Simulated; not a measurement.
Level of theory: DFT PBE, scalar-relativistic, plane waves, PAW. All cells share a 420 eV cutoff and Γ-centred k meshes spaced about 0.3 Å⁻¹ or finer (0.25 for metals, 2π included). No spin polarisation in the final relaxations.

Temperature and zero-point effects are left out. All come from trial cells, and lower structures may exist.

Question: Which of these relaxed structures of ZrTi2B3 is the lowest in energy?
1.

```
Zr Ti B
1.0
     1.52562   -6.41821    0.00000
     1.52562    6.41821    0.00000
     0.00000    0.00000    3.67388
Zr Ti B
1 2 3
Direct
  0.00000 0.00000 0.00000
  0.16227 0.83773 0.50000
  0.83773 0.16227 0.50000
  0.50000 0.50000 0.50000
  0.28182 0.71818 0.00000
  0.71818 0.28182 0.00000
```

2.

```
Zr Ti B
1.0
     4.94101    0.00000    0.00000
    -2.47051    4.27904    0.00000
     0.00000    0.00000    3.54533
Zr Ti B
1 2 3
Cartesian
  0.0000 0.0000 1.7727
  2.4705 1.4263 0.0000
  0.0000 2.8527 0.0000
  1.2353 2.1395 1.7727
  2.4705 0.0000 1.7727
  -1.2353 2.1395 1.7727
```

3.

```
Zr Ti B
1.0
     3.32526    0.00000    0.00000
    -1.66263    2.87976    0.00000
     0.00000    0.00000    7.93472
Zr Ti B
1 2 3
Direct
  0.00000 0.00000 0.00000
  0.33333 0.66667 0.65761
  0.66667 0.33333 0.34239
  0.33333 0.66667 0.18610
  0.66667 0.33333 0.81390
  0.00000 0.00000 0.50000
```

Answer: 2. It has space group P6/mmm (No. 191); the next, 3, with space group P-3m1 (No. 164), lies 45 meV/atom higher. Counting B atoms around Ti and Zr (those within 1.25 times the shortest such distance or 1.15 times the sum of covalent radii, 1.27 where that leaves under three), the lowest and the next both have Zr 6, Ti 6.

With atoms moved at random, P6/mmm (by 84 meV/atom) fell into a lower structure; P-3m1 came back. Without a clear test, and held by symmetry: Cmmm. Some candidate types were left out of the draw beforehand, so a known form may be missing.

Run times: 6 of the runs behind this (PBE cell relaxation; inputs of 6 atoms) took 6 to 45 s of wall time each (median 15 s), on one thread of AMD EPYC 9R45 (Zen 5). Launch command: `dft run input.yaml --threads 1 --pin off --max-ram 2560MiB --backend cpu --events-out ev --progress --plain --runs-dir out`. The hosts were shared, so the times are rough. The program was a development build.
